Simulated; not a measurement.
## YbO across functionals

```yaml
crystal:
  lattice:
    - [0.00000, 2.40932, 2.40932]
    - [2.40932, 0.00000, 2.40932]
    - [2.40932, 2.40932, 0.00000]
  atoms:
    - { symbol: Yb, position: [0.00000, 0.00000, 0.00000] }
    - { symbol: O, position: [0.50000, 0.50000, 0.50000] }
```

Atoms are numbered in the order listed.

The structure comes from a relaxation in the same program, started in the rocksalt type, and has space group Fm-3m. Whether it is a known phase or the ground state wasn't checked.

Where the f shell is localised, expect the real compound to differ from this run without U.

No spin–orbit coupling, which matters for the heavy atoms here.

One fixed cell is solved with several functionals by PAW with the default files, scalar-relativistically. A positive pressure means that the functional wants a larger cell.

The PAW files were made with PBE; their cores are remade for each functional.

Settings: a Γ-centred 15×15×15 k mesh, Fermi–Dirac smearing of 0.05 eV, cutoff 420 eV, no spin polarisation.

Cutoffs: PBE 420 eV, LDA 420 eV, PBEsol 420 eV, r²SCAN 500 eV.

Q: Order the settings by the pressure that they give at this fixed cell, lowest first.
A. PBE
B. LDA
C. r²SCAN
D. PBEsol

A: B (-11.73 GPa), D (-6.62 GPa), C (-3.64 GPa), A (0.01 GPa).

```
setting  P (GPa)  lowest level at Γ above −25 eV, from the valence-band top or, without a gap, the Fermi level (eV)
    PBE     0.01                                                                                             -23.64
    LDA   -11.73                                                                                             -23.53
 PBEsol    -6.62                                                                                             -23.57
 r²SCAN    -3.64                                                                                             -24.74
```

Cost: 4 timed runs behind this (inputs of 2 atoms) needed 3.8 to 13 s of wall time each, on one thread of Intel Xeon 6975P-C (Granite Rapids), where recorded. Some hosts were shared with other jobs. The program was a development build.
